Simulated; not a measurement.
# Fe₂Cu₂Ge₄O₁₃: ⁵⁷Fe Mössbauer parameters

Cell: a Materials Project structure (computed, not necessarily an observed phase), its atoms then relaxed with PBE in this cell.

```yaml
crystal:
  lattice:
    - [4.96754, 0.00000, 0.00000]
    - [0.00000, 8.70946, 0.00000]
    - [-1.30064, 0.00000, 12.12889]
  atoms:
    - { symbol: Fe, position: [0.95570, 0.06155, 0.62271] }
    - { symbol: Fe, position: [0.04430, 0.56155, 0.37729] }
    - { symbol: Fe, position: [0.04430, 0.93845, 0.37729] }
    - { symbol: Fe, position: [0.95570, 0.43845, 0.62271] }
    - { symbol: Cu, position: [0.96040, 0.99767, 0.87501] }
    - { symbol: Cu, position: [0.03960, 0.49767, 0.12499] }
    - { symbol: Cu, position: [0.03960, 0.00233, 0.12499] }
    - { symbol: Cu, position: [0.96040, 0.50233, 0.87501] }
    - { symbol: Ge, position: [0.60658, 0.75000, 0.50799] }
    - { symbol: Ge, position: [0.39342, 0.25000, 0.49201] }
    - { symbol: Ge, position: [0.39551, 0.75000, 0.99433] }
    - { symbol: Ge, position: [0.60449, 0.25000, 0.00567] }
    - { symbol: Ge, position: [0.32842, 0.75000, 0.74476] }
    - { symbol: Ge, position: [0.67158, 0.25000, 0.25524] }
    - { symbol: Ge, position: [0.48029, 0.75000, 0.24062] }
    - { symbol: Ge, position: [0.51971, 0.25000, 0.75938] }
    - { symbol: O, position: [0.79840, 0.41971, 0.00274] }
    - { symbol: O, position: [0.20160, 0.91971, 0.99726] }
    - { symbol: O, position: [0.20160, 0.58029, 0.99726] }
    - { symbol: O, position: [0.79840, 0.08029, 0.00274] }
    - { symbol: O, position: [0.27601, 0.75000, 0.43392] }
    - { symbol: O, position: [0.72399, 0.25000, 0.56608] }
    - { symbol: O, position: [0.87253, 0.42091, 0.25896] }
    - { symbol: O, position: [0.12747, 0.92091, 0.74104] }
    - { symbol: O, position: [0.12747, 0.57909, 0.74104] }
    - { symbol: O, position: [0.87253, 0.07909, 0.25896] }
    - { symbol: O, position: [0.20814, 0.42587, 0.49563] }
    - { symbol: O, position: [0.79186, 0.92587, 0.50437] }
    - { symbol: O, position: [0.79186, 0.57413, 0.50437] }
    - { symbol: O, position: [0.20814, 0.07413, 0.49563] }
    - { symbol: O, position: [0.55381, 0.75000, 0.87094] }
    - { symbol: O, position: [0.44619, 0.25000, 0.12906] }
    - { symbol: O, position: [0.22451, 0.25000, 0.66357] }
    - { symbol: O, position: [0.77549, 0.75000, 0.33643] }
    - { symbol: O, position: [0.43549, 0.25000, 0.34926] }
    - { symbol: O, position: [0.56451, 0.75000, 0.65074] }
    - { symbol: O, position: [0.36625, 0.25000, 0.88660] }
    - { symbol: O, position: [0.63375, 0.75000, 0.11340] }
    - { symbol: O, position: [0.72920, 0.08459, 0.75268] }
    - { symbol: O, position: [0.27080, 0.58459, 0.24732] }
    - { symbol: O, position: [0.27080, 0.91541, 0.24732] }
    - { symbol: O, position: [0.72920, 0.41541, 0.75268] }
```

Atom numbers follow the list; atoms alike are taken as one site, whose name carries the number of the first.

Level of theory: DFT, PBE, plane waves and PAW, scalar-relativistic, collinear spin, 420 eV cutoff, Γ-centred 7×4×3 k-points, Fermi–Dirac smearing 0.05 eV. Start moments as typed (μB): 5 5 -5 -5 -1 -1 1 1 0 0 0 0 0 0 0 0 0 0 0 0 0 0 0 0 0 0 0 0 0 0 0 0 0 0 0 0 0 0 0 0 0 0 by atom. The program fits them to the shells of the files, so those used differ somewhat.

Isomer shifts (against α-Fe) follow from the electron density at the nucleus, δ = α(ρ − ρ₀), with α = -0.366 mm s⁻¹ a₀³ and ρ₀ = 14904.00 a₀⁻³ from a line fitted to 10 measured compounds at this level of theory (rms miss 0.11 mm/s). ΔE_Q = ½eQV_zz(1 + η²/3)^½ with Q = 0.160 b for the 14.4 keV state. B_c is the Fermi-contact field along the atom's own moment; orbital and dipolar fields are not included.

Task: Where do the absorption lines lie when the magnetic splitting is averaged out (above the ordering temperature, with the gradients of this state)?

Result: Fe (4 atoms a cell): δ = 0.63, |ΔE_Q| = 0.53 mm/s, a doublet at 0.37 and 0.89 mm/s.

Task: And the six lines of Fe from the contact field alone, leaving the quadrupole term aside?

Result: With |B_c| = 31.0 T and nuclear moments 0.090604 and -0.15532 μN the lines lie at -4.38, -2.27, -0.16, 1.42, 3.53, 5.63 mm/s, in the ratio 3:2:1:1:2:3 for a powder. High-spin Fe(III) in oxides shows about 50 T, so a measured sextet would be far wider.

The largest force is 0.3 eV/Å, so the atoms aren't at the calculated equilibrium and relaxing them would move these values. With these PAW files V_zz is typically within 2 to 3 % of all-electron values, but misses above 10 % occur on Fe. The magnetic order is the one that the run reached from its start moments, not necessarily the measured one. Semilocal functionals underestimate the core's spin polarisation, so contact fields of ionic iron come out too small in magnitude.

Hardware: 4 threads of AMD EPYC 9R45 (Zen 5) (x86_64; 16 cores open to the job, memory cap 10.0 GiB, no GPU), a shared host with a load of 0.2 a core. Wall time 4.3 min, CPU time 16 min, peak memory 7.3 GiB.
